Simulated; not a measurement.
Theory: DFT PBE, scalar-relativistic, plane waves, PAW. All cells share a 420 eV cutoff and Γ-centred k meshes spaced about 0.3 Å⁻¹ or finer (0.25 for metals, 2π included). No spin polarisation.

Relaxed forms of BiN:

Cell 1.

Space group I4/mmm (No. 139). a = 3.508 Å, b = 3.508 Å, c = 14.144 Å, α = 90.00°, β = 90.00°, γ = 90.00°
```json
{"atom": "Bi", "site": "4e", "symmetry": "4mm", "x": "0.5000", "y": "0.5000", "z": "0.3435"}
{"atom": "N", "site": "4e", "symmetry": "4mm", "x": "0.5000", "y": "0.5000", "z": "0.1879"}
```

Cell 2.

Space group P4/mmm (No. 123). a = 5.625 Å, b = 5.625 Å, c = 10.719 Å, α = 90.00°, β = 90.00°, γ = 90.00°
| atom | site | symmetry | x | y | z |
| --- | --- | --- | --- | --- | --- |
| Bi | 2f | mmm. | 0.5000 | 0.0000 | 0.0000 |
| Bi | 2h | 4mm | 0.5000 | 0.5000 | 0.8535 |
| N | 4m | m2m. | 0.5980 | 0.0000 | 0.5000 |

Question: Order them by Kohn–Sham gap, widest first, and say which is lowest in energy.

Answer: Gaps on the mesh: 0.90 eV for cell 1, none for cell 2. Lowest in energy is cell 2; cell 1 lies 459 meV/atom higher. The widest gap doesn't belong to the lowest form. Counting N atoms around Bi (those within 1.25 times the shortest such distance or 1.15 times the sum of covalent radii; a plus sign parts nearer from farther groups; the shortest distance is added where it is long for a bond; a slash parts the counts of unlike sites): cell 1 (I4/mmm, 21.8 Å³/atom) has Bi 1+4; cell 2 (P4/mmm, 42.4 Å³/atom) has Bi 8 from 4.8 Å/4+8 from 5.4 Å and N–N pairs as short as in free N₂ molecules (shortest 1.10 Å).

Gaps are read on each cell's k mesh and can be smaller between its points; Kohn–Sham gaps at this level usually fall short of measured ones, and a small gap can close altogether. Even the lowest cell shown lies +0.22 eV/atom against the elements' standard structures at this level. No dispersion correction is applied, so the spacing and binding between layers, chains or molecules are poorly described (I4/mmm, P4/mmm), and this can change margins and order among such cells. Spin–orbit coupling, which can matter for Bi, is left out. Cell 2 has imaginary phonons (to 105i cm⁻¹), so it is a saddle point at this level. Other cells relaxed within their symmetry can be saddle points. Some structure types and database cells were kept out of the candidates from the start, so a known form may be missing.

Wall time of the runs, where recorded: PBE cell relaxation (2 runs, 4 to 8 atoms), 62 s to 1.9 min each on one thread; PBE phonon run, 7.7 min on 3 threads. They ran on Arm Neoverse V1. Launch command of the longest: `dft run input.yaml --threads 3 --pin off --max-ram 7680MiB --backend cpu --events-out ev --progress --plain --runs-dir out`. This isn't a like-for-like benchmark. The hosts were shared with other jobs. The program was a development build.
